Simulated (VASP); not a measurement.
Wanted: the native input for a VASP 6.6.1 run.

```
Task                   : single point
Functional             : PBE
Potentials or basis    : VASP PAW PBE potentials, release 64 (Pr, S)
Cutoff                 : 520 eV
k mesh                 : 5 × 5 × 5
Occupations            : fermi-dirac, width 0.05 eV
Spin                   : collinear spin, random start
Starting moments       : [-1.44, 1.64, 0.0, 0.0] μB
Supercell matrix       : [0, 1, 1, 1, 0, 1, 1, 1, 0]
Further INCAR settings : ALGO = Normal; EDIFF = 1e-06; NBANDS = 31
```

The structure of PrS lies in POSCAR:

```
PrS
1.0
    0.0000000000      3.4034008100      3.4034008100
    3.4034008100      0.0000000000      3.4034008100
    3.4034008100      3.4034008100      0.0000000000
Pr S
2 2
Direct
    0.0000000000      0.0000000000      0.0000000000
    0.5000000000      0.5000000000      0.5000000000
    0.2500000000      0.2500000000      0.2500000000
    0.7500000000      0.7500000000      0.7500000000
```

The cell comes from a database or a generator and needn't be the stable form of this composition.

The input as run:

INCAR

```
PREC = Accurate ; ENCUT = 520
EDIFF = 1E-6 ; ISMEAR = -1
SIGMA = 0.05 ; LREAL = False
LASPH = True ; NELM = 120
ALGO = Normal ; ISIF = 2
LWAVE = False ; LCHARG = False
ISPIN = 2 ; MAGMOM = -1.44 1.64 0 0
LORBIT = 11 ; LMAXMIX = 6
GGA = PE ; NBANDS = 31
```

KPOINTS

```
Automatic mesh
0
Gamma
  5 5 5
```

Potentials or basis: VASP PAW PBE potentials, release 64 (Pr, S).

Launch:

```console
$ cat potpaw_PBE.64/Pr/POTCAR potpaw_PBE.64/S/POTCAR > POTCAR
$ mpirun -np 1 vasp_std > vasp.out
```

Results of the run:

```
Pressure                                              : 9.0 GPa
Band gap on the k mesh                                : none (metal or under the smearing width)
Net moment                                            : 0.00 μB per cell
Site moments                                          : Pr -1.98, +1.98; S +0.00 μB
Valence electrons inside the program's atomic spheres : Pr 10.12; S 3.78
```

Caveat: the magnetic or orbital state may not be the lowest; spin-orbit coupling is left out, which moves the levels of the heavy elements; without U or exact exchange the f levels are misplaced, which can close gaps and shift moments and volumes.

It took 3.5 min on 1 thread of AMD EPYC 7R13 Processor (Zen 3), with other jobs on the host, peak memory 0.23 GiB.
